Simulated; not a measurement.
Theory: DFT PBE, scalar-relativistic, plane waves, PAW, and for the lanthanide a 4f-in-core norm-conserving potential. All cells share a 690 eV cutoff and Γ-centred k meshes spaced at most about 0.3 Å⁻¹ (about 0.25 or finer for metals, 2π included). No spin polarisation.

Each guess is relaxed in cell and atoms at zero pressure, on a coarse mesh first where it starts far from rest and then on a converged one. The steps can't lower the symmetry of the start, but it can rise. Energies are static (0 K, no zero-point motion).

Two unrelaxed guesses for Tm2Ta:

A.

```
CELL_PARAMETERS angstrom
0.00000 3.91108 3.91108
3.91108 0.00000 3.91108
3.91108 3.91108 0.00000
ATOMIC_POSITIONS crystal
Tm 0.62500 0.12500 0.62500
Tm 0.62500 0.62500 0.12500
Tm 0.12500 0.62500 0.62500
Tm 0.62500 0.62500 0.62500
Ta 0.25000 0.25000 0.25000
Ta 0.00000 0.00000 0.00000
```

B.

```
CELL_PARAMETERS angstrom
1.81847 1.04989 5.70661
-1.81847 1.04989 5.70661
0.00000 -2.09979 5.70661
ATOMIC_POSITIONS crystal
Tm 0.25000 0.25000 0.25000
Tm 0.75000 0.75000 0.75000
Ta 0.00000 0.00000 0.00000
```

**Question.** Do they relax into the same structure? If not, which is lower?

**Answer.** No. B ends lower, by 0.61 eV/atom. A: Fd-3m at 19.9 Å³/atom → Fd-3m (cubic Laves (C15) type) at 24.2 Å³/atom; B: R-3m at 21.8 Å³/atom → R-3m at 24.8 Å³/atom. Counting all near atoms (those within 1.25 times the shortest distance at each site; a plus sign parts nearer from farther groups), the end of A has Tm 6+6, Ta 16 and the end of B has Tm 9+3, Ta 12. End of A. Conventional cell: a = 8.345 Å. Tm has 6 Tm at 2.95 Å and 6 Ta at 3.46 Å; Ta is surrounded by 12 Tm at 3.46 Å and 4 Ta at 3.61 Å. End of B. Conventional cell: a = 3.267 Å, c = 24.158 Å. Tm has 3 Ta at 3.12 Å, 6 Tm at 3.27 Å and 3 Tm at 3.62 Å; Ta has 6 Tm at 3.12 Å and 6 Ta at 3.27 Å.

Ends held by symmetry can be saddle points. Even the lowest of the cells shown lies +0.31 eV/atom against the elements. Spin–orbit coupling, which can matter for Ta, is left out. Some structure types and database cells were kept out of the candidates from the start, so a known form may be missing.

The lanthanide is trivalent by construction, without f bands, f moments or other valences. The reference runs of the other elements, and any phases without the lanthanide, used 420 eV, which shifts energies against them by under 10 meV/atom. The lanthanide's reference is the lowest of its hcp, dhcp and fcc cells.
